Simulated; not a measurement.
Input

```yaml
crystal:
  lattice:
    - [0.0, 2.8948995956, 2.8948995956]
    - [2.8948995956, 0.0, 2.8948995956]
    - [2.8948995956, 2.8948995956, 0.0]
  atoms:
    - { symbol: Mo, position: [0.125, 0.125, 0.125] }
    - { symbol: Mo, position: [0.875, 0.875, 0.875] }
hamiltonian:
  xc: blyp
  pseudopotentials:
    kind: paw
    paw:
      Mo: "pseudopotentials/Mo.paw"
basis:
  ecutwfc: 420
  fft_grid_basis: typed
kpoints:
  mp_grid: { grid: [15, 15, 15], shift: [0, 0, 0] }
magnetization:
  spin_polarized: false
scf:
  occupations: { method: fermi_dirac, width: 0.1 }
output:
  write_density: true
  write_potential: true
  elf: true
  volumetric_format: npy
```

Terminal output

```
Engine: dft, x86_64-unknown-linux-gnu
Pseudopotentials: kind: paw
Pseudopotential: Mo, paw, valence charge 14, recommended cutoff 420 eV (normal) 
Functional definition: BLYP
  parameter beta = 0.0042
  parameter a = 0.04918
  parameter b = 0.132
  parameter c = 0.2533
  parameter d = 0.349
  exchange = b88_x(beta = beta)
  correlation = lyp_c(a = a, b = b, c = c, d = d)
Crystal: 2 atoms, lattice volume = 48.521 Å³
Basis set: ecut = 420 eV, 941 PW (Γ), exchange–correlation on 60×60×60 points (8 copies of the dense FFT grid, shifted against one another)
Bands: 18, of which v1, the nominal top of the filled ones, is band 14 counted from 1 (13 counted from 0)
Symmetry: 48 space group operations
Space group: Fd-3m (ITA 227), of the structure as read, at distance tolerance 3.6e-5 Å
k-points: 120 of 3375
Non-local potential: Mo, projectors of the file, l = 0: 3, l = 1: 2, l = 2: 2, l = 3: 1
PAW form: soft (Blöchl's): semilocal exchange-correlation on the pseudo side does not see the compensation charge
PAW frozen core: Mo, regenerated for the run's functional, and the local potential with it (the file was generated under x = pbe(κ = 0.804, μ = 0.2195149727645171), c = pbe(β = 0.06672455060314922))
PAW one-centre angular grid: Mo, 590 points (default); XC on 64 Gauss nodes
Initial density: superposition of atomic densities (neutral atoms: chi_scale 0, normalization atom), corrected by the library's trained network
Initial wavefunctions: pseudopotential atomic-orbital guess
Functional: x = b88, c = lyp
SCF iter   1: F=—  HF=-9934.776375 eV  |F-HF|=—  |Δ(HF+E_count)|=         —  Δρ=8.87e-3  dr2=5.14e-2  ethr=1.77e-3  ⟨swp⟩=5.1  Hψ=9801  notcnv=0
SCF iter   2: F=—  HF=-9934.770575 eV  |F-HF|=—  |Δ(HF+E_count)|=   5.80e-3  Δρ=5.16e-3  dr2=1.84e-2  ethr=1.83e-4  ⟨swp⟩=1.0  Hψ=3120  notcnv=0
SCF iter   3: F=—  HF=-9934.768114 eV  |F-HF|=—  |Δ(HF+E_count)|=   2.46e-3  Δρ=1.11e-3  dr2=9.35e-4  ethr=6.58e-5  ⟨swp⟩=2.0  Hψ=2888  notcnv=0
SCF iter   4: F=—  HF=-9934.768326 eV  |F-HF|=—  |Δ(HF+E_count)|=   2.12e-4  Δρ=2.72e-4  dr2=4.01e-5  ethr=3.34e-6  ⟨swp⟩=2.1  Hψ=2790  notcnv=0
SCF iter   5: F=—  HF=-9934.768371 eV  |F-HF|=—  |Δ(HF+E_count)|=   4.51e-5  Δρ=5.94e-5  dr2=1.48e-6  ethr=1.43e-7  ⟨swp⟩=2.0  Hψ=2847  notcnv=0
SCF iter   6: F=-9934.768375 eV  HF=-9934.768374 eV  |F-HF|=2.59e-7  |Δ(HF+E_count)|=   3.84e-6  Δρ=1.32e-5  dr2=6.27e-8  ethr=3.57e-10  ⟨swp⟩=1.5  Hψ=6350  notcnv=0
SCF 1 converged in 6 iterations: F = -9934.768375 eV  dr2 = 6.27e-8
SCF converged after 6 iterations
Free energy (F): -9934.768375 eV
Harris-Foulkes:  -9934.768374 eV  (|F-HF|=2.59e-7)
Internal energy: -9934.674586 eV  (E = F + TS)
E sigma→0 (E₀):  -9934.721480 eV
Entropy (-TS):   -0.093789 eV (-46.894 meV/atom)
Fermi energy:    12.295512 eV
--- Per-component energies (eV) ---
  E_band       = -327.089747
  E_kinetic    = 882.904610
  E_local      = -2612.358946  (includes V_loc(G=0)·N_el)
  E_nonlocal   = 294.370717
  E_hartree    = 921.806590
  E_xc         = -357.545767
  E_vxc        = -444.779682  (∫ρ·V_xc dr)
  E_paw        = -6438.147614  (= ΣΔE_a)
  E_vpaw       = -290.842654  (= ΣTr[D̂ρ^β])
  E_aug_tail   = 0.000063  (compensation charges beyond the density's cutoff)
  E_ewald      = -2625.881138
  E_core_change = 0.176900  (= ΣΔE_core)
  E_smearing   = -0.093789  (= −TS)
  E_closure    = 0.000000  (closes the sum)
  Σ components = -9934.768375   (vs F -9934.768375, Δ=0.00e0)
--- Band table (eV; the first three rows and the last of 120) ---
  k-point 0: bands = ["-48.1350", "-47.5716", "-22.4825", "-22.4825", "-22.4825", "-21.5228", "-21.5228", "-21.5228", "7.7906", "10.2893", "10.2893", "11.0454", "11.0454", "11.0454", "13.5101", "13.5101", "13.5101", "16.3565"]
  k-point 1: bands = ["-48.1305", "-47.5763", "-22.4879", "-22.4879", "-22.4820", "-21.5235", "-21.5171", "-21.5171", "7.8664", "10.2474", "10.2474", "11.0405", "11.1188", "11.1188", "13.4193", "13.4964", "13.4964", "16.3485"]
  k-point 2: bands = ["-48.1174", "-47.5902", "-22.5026", "-22.5026", "-22.4808", "-21.5251", "-21.5013", "-21.5013", "8.0874", "10.1719", "10.1719", "11.0312", "11.2717", "11.2717", "13.1715", "13.4754", "13.4754", "16.3212"]
  k-point 119: bands = ["-47.8769", "-47.8376", "-22.7167", "-22.6977", "-22.0538", "-21.9513", "-21.2966", "-21.2796", "9.4506", "9.5336", "11.1581", "11.3317", "12.0807", "12.3856", "12.5046", "12.6150", "16.2491", "16.3673"]
```

Launched by

```sh
dft run input.yaml --threads 2 --pin off --max-ram 5120MiB --backend cpu --events-out ev --progress --plain --runs-dir out
```

On 2 threads of AMD EPYC 9R45 (Zen 5) (shared host) this took about 1.3 s of wall time and 2.2 s of CPU time.
